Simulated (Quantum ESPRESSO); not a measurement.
Runs of Quantum ESPRESSO 7.5 on AlCl3. Symmetry: Fm-3m, No. 225, cubic system. Conventional cell: a = 7.084 Å, b = 7.084 Å, c = 7.084 Å, α = 90.00°, β = 90.00°, γ = 90.00°. Around Al (site symmetry m-3m) lie 8 Cl at 3.07 Å. Cl (site symmetry -43m) has 4 Al at 3.07 Å and 4 Cl at 3.07 Å as nearest neighbours. Around Cl (site symmetry m-3m) lie 8 Cl at 3.07 Å. The cell was built by a generator and needn't be a form met in nature.

```tsv
task	level	potentials or basis	cell	cutoff (eV)	smearing	dos occupations	ASE optimiser	gap on the mesh (eV)	pressure (GPa)
projected density of states	revPBE+D3(BJ)	PseudoDojo 0.4.1 SR LDA standard	as given	762	cold 0.05 eV	tetrahedra_opt	-	none	(a)
single point	HCTH+D2	SG15 PBE 1.2	as given	1020	gaussian 0.05 eV	-	-	none	-1.8
real-space fields	PBE+D3(BJ)	JTH 2.0 PBE	as given	490	gaussian 0.1 eV	-	-	none	-5.9
single point	PBE	SSSP 1.3 efficiency PBE	as given	748	fermi-dirac 0.05 eV	-	-	none	-5.1
relaxation of cell and atoms	PBE	PseudoDojo 0.4 SR PBEsol stringent	relaxed	789	methfessel-paxton 0.05 eV	-	FIRE	none	0.0
```

Alike in all rows: no spin polarisation; k mesh 7 × 7 × 7.

Question: Estimate the missing entries.

Answer: (a) -5.7.

Caveats: the potentials were made for another functional, which shifts forces and pressure (some runs); pairwise dispersion overbinds metals, which lowers pressure and volume (some runs); D2 keeps the scale fitted for PBE (some runs); this potential file gives levels or pressures that part from those of other sets (some runs); the cutoff is low for these files, which shifts pressure and relaxed volume (some runs).

A gap of «none» marks a metal or a gap under the smearing width.

The runs don't all hold the same shells in valence.

Timing: 5 timed runs behind this (inputs of 4 atoms) took 25 s to 3.9 min of wall time each (median 84 s), on one thread of Intel Xeon Platinum 8488C (Sapphire Rapids). Of these: PBE single point, 52 s; HCTH+D2 single point, 99 s; PBE cell relaxation, 3.9 min. Each time covers all that its run computed. The hosts were shared, so the times are rough.
